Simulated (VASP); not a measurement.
# Te (P6_3/mmc) in VASP: notebook, part 2 of 2

VASP 6.6.1. The steps go on from the part before.

## Step 5: Relaxation of cell and atoms, r2SCAN

The input, POSCAR:

```
Te
1.0
    5.1590314736      0.0000000000      0.0000000000
   -2.5795157368      4.4678523151      0.0000000000
    0.0000000000      0.0000000000      6.3670978394
Te
4
Direct
    0.0000000000      0.0000000000      0.2500000000
    0.0000000000      0.0000000000      0.7500000000
    0.3333333333      0.6666666667      0.7500000000
    0.6666666667      0.3333333333      0.2500000000
```

The input, INCAR.step1:

```
SYSTEM = Te
ALGO = Normal ; EDIFF = 1E-4
ENCUT = 600 ; GGA = PE
ISMEAR = 0 ; LASPH = .TRUE.
LCHARG = .FALSE. ; LREAL = .FALSE.
LWAVE = .TRUE. ; NELM = 100
PREC = Accurate ; SIGMA = 0.1
```

The input, INCAR.step2:

```
SYSTEM = Te
ALGO = Normal ; EDIFF = 1E-6
EDIFFG = -0.04 ; ENCUT = 600
IBRION = 2 ; ISIF = 3
ISMEAR = 0 ; ISTART = 1
LASPH = .TRUE. ; LCHARG = .FALSE.
LMIXTAU = .TRUE. ; LREAL = .FALSE.
LWAVE = .FALSE. ; METAGGA = R2SCAN
NELM = 100 ; NSW = 90
PREC = Accurate ; SIGMA = 0.1
```

The input, KPOINTS:

```
k-points
0
G
  6 6 4
  0 0 0
```

Potentials or basis: VASP PAW PBE potentials, release 64 (Te).

Started as:

```sh
cat potpaw_PBE.64/Te/POTCAR > POTCAR
cp INCAR.step1 INCAR
mpirun -np 1 vasp_std > vasp.out
cp INCAR.step2 INCAR
mpirun -np 1 vasp_std > vasp.out
```

OUTCAR:

```text
SYSTEM = Te
   EDIFF = 1E-6
   EDIFFG = -0.04
   ENCUT = 600
   IBRION = 2
   ISIF = 3
   ISMEAR = 0
   ISTART = 1
   LASPH = .TRUE.
   LREAL = .FALSE.
   METAGGA = R2SCAN
   NELM = 100
   NSW = 90
   PREC = Accurate

 ion  position               nearest neighbor table
   1  0.000  0.000  0.250-   4 2.98   4 2.98   4 2.98   2 3.18   2 3.18
   2  0.000  0.000  0.750-   3 2.98   3 2.98   3 2.98   1 3.18   1 3.18
   3  0.333  0.667  0.750-   2 2.98   2 2.98   2 2.98
   4  0.667  0.333  0.250-   1 2.98   1 2.98   1 2.98

  LATTYP: Found a hexagonal cell.
 ALAT       =     5.1590314736
 C/A-ratio  =     1.2341653413

  Lattice vectors:

 A1 = (   5.1590314736,   0.0000000000,   0.0000000000)
 A2 = (  -2.5795157368,   4.4678523151,   0.0000000000)
 A3 = (   0.0000000000,   0.0000000000,   6.3670978394)

Analysis of symmetry for initial positions (statically):
=====================================================================
 Subroutine PRICEL returns:
 Original cell was already a primitive cell.

 Routine SETGRP: Setting up the symmetry group for a
 hexagonal supercell.

 Subroutine GETGRP returns: Found 24 space group operations
 (whereof 12 operations were pure point group operations)
[... 159 lines left out ...]

 number of electron      23.9999997 magnetization

 Free energy of the ion-electron system (eV)
  ---------------------------------------------------
  ext. energy  EPLUGINS =         0.00000000
  ---------------------------------------------------
  free energy    TOTEN  =      -100.12695679 eV

  energy without entropy =     -100.09896886  energy(sigma->0) =     -100.11296283

------------------------ aborting loop because EDIFF is reached ----------------------------------------

  FORCE on cell =-STRESS in cart. coord.  units (eV):
  Direction    XX          YY          ZZ          XY          YZ          ZX
  --------------------------------------------------------------------------------------
  -------------------------------------------------------------------------------------
  Total        1.8843634      1.8843634     -1.8446930      0.0000000      0.0000000      0.0000000
  in kB       20.5715366     20.5715366    -20.1384560      0.0000000      0.0000000      0.0000000
  external PRESSURE =       7.0015390 kB  Pullay stress =       0.0000000 kB
[... 177 lines left out ...]
--------------------------------------- Ionic step        6  -------------------------------------------

 number of electron      24.0000000 magnetization

 Free energy of the ion-electron system (eV)
  ---------------------------------------------------
  ext. energy  EPLUGINS =         0.00000000
  ---------------------------------------------------
  free energy    TOTEN  =      -100.22121855 eV

  energy without entropy =     -100.20380602  energy(sigma->0) =     -100.21251228

 E-fermi :   5.1008     XC(G=0):  -9.1293

 val. band max:        5.0828743295   @ k =   0.1667   0.0000   0.0000
 cond. band min:       5.1016781666   @ k =   0.3333   0.0000   0.0000
 fundamental gap:      0.0188038371
 Fermi energy:         5.1007688530

 k-point     1 :       0.0000    0.0000    0.0000
  band No.  band energies     occupation
      1      -9.1067      2.00000
      2      -7.2978      2.00000
      3      -4.8220      2.00000
      4      -3.5781      2.00000
      5      -0.9980      2.00000
      6       0.3927      2.00000
[... 419 lines left out ...]
  FREE ENERGIE OF THE ION-ELECTRON SYSTEM (eV)
  ---------------------------------------------------
  free  energy   TOTEN  =      -100.2212185460 eV

  energy  without entropy=     -100.2038060205  energy(sigma->0) =     -100.21251228

 reached required accuracy - stopping structural energy minimisation
```

Wall time 18 min (1 thread of AMD EPYC 7R43 (Zen 3), shared host); peak memory 0.31 GiB.

Results:

```
Free energy                            : -100.2212 eV
Relaxed volume                         : 36.52 Å³/atom
Relaxed cell                           : a = 5.267 Å, b = 5.267 Å, c = 6.080 Å, α = 90.00°, β = 90.00°, γ = 120.00°
Space group after relaxing (to 0.05 Å) : P6_3/mmc (No. 194)
Energy gained by relaxing              : 23.6 meV/atom
Ionic steps                            : 6
Pressure after relaxing                : 0.0 GPa
```

The path:
| step | energy change (eV) | largest force (eV/Å) | pressure (GPa) | volume (Å³) |
| --- | --- | --- | --- | --- |
| 1 | 0.0000 | 0.0000 | 0.70 | 146.76 |
| 2 | -0.0746 | 0.0000 | -0.75 | 150.09 |
| 3 | -0.0766 | 0.0000 | -0.96 | 150.66 |
| 4 | -0.0932 | 0.0000 | -0.12 | 146.53 |
| 5 | -0.0934 | 0.0000 | -0.20 | 146.88 |
| 6 | -0.0943 | 0.0000 | 0.05 | 146.08 |

Final structure:
```
CELL_PARAMETERS angstrom
5.26722 0.00000 0.00000
-2.63361 4.56154 0.00000
0.00000 0.00000 6.08004
ATOMIC_POSITIONS crystal
Te 0.00000 0.00000 0.25000
Te 0.00000 0.00000 0.75000
Te 0.33333 0.66667 0.75000
Te 0.66667 0.33333 0.25000
```

Caveat: the bands computed are all filled at some k points, so no gap is given; the PAW data sets were made with another functional, which shifts forces and pressure a little.

## Step 6: Overview

```tsv
task	cell	k mesh	cutoff (eV)	mesh quality	gap on the mesh (eV)	pressure (GPa)	relaxed volume (Å³/atom)
single point	P6_3/mmc, 36.69 Å³/atom	6 × 6 × 2	520	coarse	none	0.2	-
relaxation of cell and atoms	relaxed	6 × 6 × 2	600	not flagged	-	0.0	36.85
single point	P6_3/mmc, 35.96 Å³/atom	6 × 6 × 2	520	not flagged	none	67.4	-
relaxation of cell and atoms	relaxed	6 × 6 × 4	600	not flagged	-	0.0	36.52
```

Alike in all rows: level r2SCAN; potentials or basis VASP PAW PBE potentials, release 64 (Te); no spin polarisation; smearing gaussian 0.1 eV.

Caveats: some runs use coarse meshes; the PAW data sets were made with another functional, which shifts forces and pressure a little; the bands computed are all filled at some k points, so no gap is given (some runs); the pressure on the cell as given is tens of GPa (some runs).

Absolute energies hang on the potentials; compare differences alone.
